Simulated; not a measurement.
Te: pressure and energy less free atoms against volume scale

Results calculated with an electronic-structure code, not measured. Periodic Kohn-Sham DFT of a crystal at fixed atoms, scaled to volume_scale times the given cell; pressure positive in compression, energy less spherical unpolarised free atoms, largest_vzz the field gradient of largest size among the nuclei.

The cell before it is scaled or strained (space group Pm-3m, No. 221):
```
Te
1.0
      3.2000     0.0000     0.0000
      0.0000     3.2000     0.0000
      0.0000     0.0000     3.2000
Te
1
Direct
  0.00000 0.00000 0.00000
```

Settings of every row: method all-electron LAPW; functional PBE; relativity scalar; k mesh 11x11x11; filling fermi-dirac; smearing width 0.03 eV; basis error target 0.5 meV/atom; nucleus gaussian.

Atom start moment: 0 on all atoms.

Limits: no spin-orbit coupling on heavy atoms; the cell comes from a prototype or a list of computed structures and needn't be the stable phase.

```
row  volume scale  V (Å³/atom)  pressure (GPa)  energy less free atoms (eV/atom)
  1        0.9405       30.818           3.627                           -3.0685
  2          0.98       32.113           1.107                           -3.0873
  3             1       32.769               ?                                 ?
  4          1.02       33.423          -0.925                           -3.0877
  5          1.06       34.734          -2.539                           -3.0733
```

Question: what pressure and energy less free atoms should row 3 give?

Worked fit of pressure. Take u = (V_r/V)^(2/3) − 1 with V_r = 32.768 Å³ an atom, which is twice the finite (Eulerian) strain; such expansions in the strain, on which the Birch-Murnaghan equation of state is built, carry the rest volume and the bulk modulus. The shown rows have u = 0.04175, 0.01355, -0.01311, -0.0381. Least squares give pressure = 0.0327 + 76.344 × u + 232.92 × u² GPa; a straight line predicts inner rows, each left out in turn, worse (root mean square 0.24 against 0.0068 GPa). The rows lie off it by 0.001, -0.003, 0.003, -0.001. The pressure vanishes at u = -0.0004, or V = 32.79 Å³ an atom, and there the bulk modulus at fixed shape and fractions is B = −V dP/dV = (2/3)(1 + u) dP/du = 50.7 GPa. The withheld row has u = -2e-05, so the fit gives 0.0327 + 76.344 × (-2e-05) + 232.92 × (-2e-05)² = 0.031 GPa.

The calculation gave 0.033 GPa. The fit lies 0.002 GPa (6.1 % of the value, 0.032 % of the column's range) below it; its largest miss of a shown row is 0.003 GPa.

Worked fit of energy less free atoms. Take u = (V_r/V)^(2/3) − 1 with V_r = 32.768 Å³ an atom, which is twice the finite (Eulerian) strain; such expansions in the strain, on which the Birch-Murnaghan equation of state is built, carry the rest volume and the bulk modulus. The shown rows have u = 0.04175, 0.01355, -0.01311, -0.0381. Least squares give energy less free atoms = −3.08958 + 0.0167 × u + 11.678 × u² eV/atom; a straight line predicts inner rows, each left out in turn, worse (root mean square 0.012 against 0.0002 eV/atom). The rows lie off it by 0.0000, -0.0001, 0.0001, 0.0000. Its lowest point lies at u = -0.0007, or V = 32.8 Å³ an atom, and the curvature there gives the bulk modulus at fixed shape and fractions, B = (4/9)(1 + u)² E″(u)/V = 50.6 GPa. The withheld row has u = -2e-05, so the fit gives −3.08958 + 0.0167 × (-2e-05) + 11.678 × (-2e-05)² = -3.0896 eV/atom.

The calculation gave -3.0895 eV/atom. The fit lies 0.0001 eV/atom (0.48 % of the column's range) below it, one unit of the last digit.

Cost: 5 timed runs behind this needed 3.6 to 9.2 s of wall time each (median 4.2 s), on one thread of Arm Neoverse V2. Launch command: `dft run input.yaml --threads 1 --pin off --max-ram 2048MiB --backend cpu --events-out ev --progress --plain --runs-dir out`. The hosts were shared, and the program was a development build.
